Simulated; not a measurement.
# Core-electron binding energies in LiBH4

Cell: a COD entry, its atoms then relaxed with PBE in this cell, repeated to a supercell; a hole's nearest image is 5.3 Å away.

Space group Ama2 (No. 40); a = 6.4494, b = 5.3070, c = 5.2919 Å.

| site | Wyckoff | site symmetry | x | y | z |
| --- | --- | --- | --- | --- | --- |
| Li1 | 4a | ..2 | 0.0000 | 0.0000 | 0.9983 |
| B5 | 4b | m.. | 0.2500 | 0.7335 | 0.7509 |
| H9 | 4b | m.. | 0.2500 | 0.7791 | 0.9747 |
| H13 | 8c | 1 | 0.0966 | 0.3229 | 0.1485 |
| H21 | 4b | m.. | 0.2500 | 0.0055 | 0.2452 |

One atom of each set is listed; the run and its k-mesh use a cell of 24 atoms with edges of 5.29, 7.46, 7.46 Å.

Computed with an electronic-structure code: DFT, PBE, plane waves and PAW, scalar-relativistic, 420 eV cutoff, Γ-centred 4×4×4 k-points, fixed occupations.

Each value is a total-energy difference between the cell with one core hole and the ground state (ΔSCF), counted from the top of the valence band. The valence electrons get no spin in the cell with the hole, so they can't polarise against the unpaired core electron; that puts absolute values high, by some tenths of an eV and in some cases by about 1 eV. The periodic images are corrected with the calculated ε∞ = 2.76, 2.71, 2.72.

Task: Give the B 1s lines of each distinct site.

Result: 

```tsv
line	atom	first shell	E_B (eV)
B 1s	5	4 H at 1.21–1.22 Å	185.0
```

The program doubts some values: the cell is too small to check the potential alignment. Absolute PBE values can be off by an eV or more. Multiplets, satellites and widths aren't calculated.

Run time: the run behind this (24 atoms in its input) took 12 s (wall time) on one thread of AMD EPYC 9R45 (Zen 5). Command: `dft run input.yaml --threads 1 --pin off --max-ram 2560MiB --backend cpu --events-out ev --progress --plain --runs-dir out`. The host was shared, so the time is rough. The program was a development build.
